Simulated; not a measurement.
Method: DFT PBE, scalar-relativistic, plane waves, PAW. All cells share a 420 eV cutoff and Γ-centred k meshes spaced about 0.3 Å⁻¹ or finer (0.25 for metals, 2π included). No spin polarisation.

Relaxed forms of Sn2GeO3:

Cell 1.

Space group P4/nmm:1 (No. 129). a = 3.793 Å, b = 3.793 Å, c = 14.817 Å, α = 90.00°, β = 90.00°, γ = 90.00°
| atom | site | symmetry | x | y | z |
| --- | --- | --- | --- | --- | --- |
| Sn | 2c | 4mm | 0.5000 | 0.0000 | 0.7344 |
| Sn | 2c | 4mm | 0.0000 | 0.5000 | 0.9201 |
| Ge | 2c | 4mm | 0.0000 | 0.5000 | 0.5876 |
| O | 4f | 2mm. | 0.5000 | 0.5000 | 0.6544 |
| O | 2a | -4m2 | 0.5000 | 0.5000 | 0.0000 |

Cell 2.

Space group Pmn2_1 (No. 31). a = 3.495 Å, b = 14.874 Å, c = 4.191 Å, α = 90.00°, β = 90.00°, γ = 90.00°
| atom | site | symmetry | x | y | z |
| --- | --- | --- | --- | --- | --- |
| Sn | 2a | m.. | 0.5000 | 0.0968 | 0.0069 |
| Sn | 2a | m.. | 0.0000 | 0.2528 | 0.5078 |
| Ge | 2a | m.. | 0.5000 | 0.4322 | 0.9274 |
| O | 2a | m.. | 0.5000 | 0.1633 | 0.5068 |
| O | 2a | m.. | 0.0000 | 0.1862 | 0.0064 |
| O | 2a | m.. | 0.5000 | 0.5009 | 0.5446 |

Question: How do gap and energy differ between these forms?

Answer: Gaps on the mesh: 0.95 eV for cell 2, 0.64 eV for cell 1. Lowest in energy is cell 2; cell 1 lies 16 meV/atom higher. The lowest form also has the widest gap. Counting O atoms around Ge and Sn (those within 1.25 times the shortest such distance or 1.15 times the sum of covalent radii): cell 1 (P4/nmm, 17.8 Å³/atom) has Sn 4, Ge 4; cell 2 (Pmn2_1, 18.2 Å³/atom) has Sn 4, Ge 3.

Gaps are read on each cell's k mesh and can be smaller between its points; Kohn–Sham gaps at this level usually fall short of measured ones. No dispersion correction is applied, so the spacing and binding between layers, chains or molecules are poorly described (P4/nmm, Pmn2_1), and this can change margins and order among such cells. With atoms moved at random, cell 1 (by 9 meV/atom) fell into a lower structure and cell 2 came back. Some types were kept out of the candidates beforehand, so the set may lack a known form.

Of two of the runs behind this (PBE cell relaxation; inputs of 12 atoms), the shorter took 7.3 min of wall time and the longer 14 min, on one thread of Intel Xeon at 2.7 GHz. Launch command: `dft run input.yaml --threads 1 --pin off --max-ram 2560MiB --backend cpu --events-out ev --progress --plain --runs-dir out`. The hosts were shared with other jobs. The program was a development build.
